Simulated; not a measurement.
Method: DFT PBE, scalar-relativistic, plane waves, PAW. Cutoff 420 eV, Γ-centred meshes of about 0.25 Å⁻¹ or finer for metals and 0.3 Å⁻¹ for insulators (2π included), Gaussian smearing. No spin polarisation.

Structures of Al₅Cu₃, relaxed with PBE:

A.

```cif
data_structure
_symmetry_space_group_name_H-M 'P4/mmm'
_symmetry_Int_Tables_number 123
_cell_length_a 3.9167
_cell_length_b 3.9167
_cell_length_c 7.5314
_cell_angle_alpha 90.000
_cell_angle_beta 90.000
_cell_angle_gamma 90.000
_cell_volume 115.53
loop_
_atom_site_label
_atom_site_type_symbol
_atom_site_symmetry_multiplicity
_atom_site_Wyckoff_symbol
_atom_site_fract_x
_atom_site_fract_y
_atom_site_fract_z
_atom_site_occupancy
Al1 Al 4 i 0.00000 0.50000 0.26623 1
Al2 Al 1 a 0.00000 0.00000 0.00000 1
Cu1 Cu 1 b 0.00000 0.00000 0.50000 1
Cu2 Cu 1 c 0.50000 0.50000 0.00000 1
Cu3 Cu 1 d 0.50000 0.50000 0.50000 1
```

B.

```cif
data_structure
_symmetry_space_group_name_H-M 'P4/mmm'
_symmetry_Int_Tables_number 123
_cell_length_a 2.8142
_cell_length_b 2.8142
_cell_length_c 14.4161
_cell_angle_alpha 90.000
_cell_angle_beta 90.000
_cell_angle_gamma 90.000
_cell_volume 114.17
loop_
_atom_site_label
_atom_site_type_symbol
_atom_site_symmetry_multiplicity
_atom_site_Wyckoff_symbol
_atom_site_fract_x
_atom_site_fract_y
_atom_site_fract_z
_atom_site_occupancy
Al1 Al 2 g 0.00000 0.00000 0.85457 1
Al2 Al 2 g 0.00000 0.00000 0.38155 1
Al3 Al 1 c 0.50000 0.50000 0.00000 1
Cu1 Cu 2 h 0.50000 0.50000 0.26388 1
Cu2 Cu 1 d 0.50000 0.50000 0.50000 1
```

C.

```cif
data_structure
_symmetry_space_group_name_H-M 'R-3m:H'
_symmetry_Int_Tables_number 166
_cell_length_a 4.1206
_cell_length_b 4.1206
_cell_length_c 25.1020
_cell_angle_alpha 90.000
_cell_angle_beta 90.000
_cell_angle_gamma 120.000
_cell_volume 369.12
loop_
_atom_site_label
_atom_site_type_symbol
_atom_site_symmetry_multiplicity
_atom_site_Wyckoff_symbol
_atom_site_fract_x
_atom_site_fract_y
_atom_site_fract_z
_atom_site_occupancy
Al1 Al 6 c 0.00000 0.00000 0.80047 1
Al2 Al 3 a 0.00000 0.00000 0.00000 1
Al3 Al 6 c 0.66667 0.33333 0.73728 1
Cu1 Cu 3 b 0.66667 0.33333 0.83333 1
Cu2 Cu 6 c 0.33333 0.66667 0.96824 1
```

With PBE the energies per atom relative to A are: B −34 meV, C −102 meV.

**Question.** What do the differences become with r2SCAN (500 eV) at these PBE geometries?

**Answer.** The order stays C < B < A.

```tsv
cell	group	coarse PBE screen (meV/atom, to 10)	PBE, fine mesh (meV/atom)	r2SCAN at the PBE cell (meV/atom)	r2SCAN pressure (GPa)	gap PBE (eV)	gap r2SCAN (eV)
A	P4/mmm	0	0	0	-3.5	0.00	0.00
B	P4/mmm	-50	-34	-46	-3.8	0.00	0.00
C	R-3m	-80	-102	-140	-3.0	0.00	0.00
```

Energies count from A, gaps are read on the mesh, and pressure is positive in compression.

With atoms moved at random, B and C came back. A had no clear such test and can be a saddle point.

Wall-clock times with 8 atoms in the input, where recorded: r2SCAN single point (3 runs), 33 s to 2.2 min each; PBE cell relaxation (3 runs), 71 s to 4.4 min each. They ran on one thread of Arm Neoverse V2. Launch command: `dft run input.yaml --threads 1 --pin off --max-ram 2560MiB --backend cpu --events-out ev --progress --plain --runs-dir out`. This isn't a like-for-like benchmark. The hosts were shared with other jobs. The program was a development build.
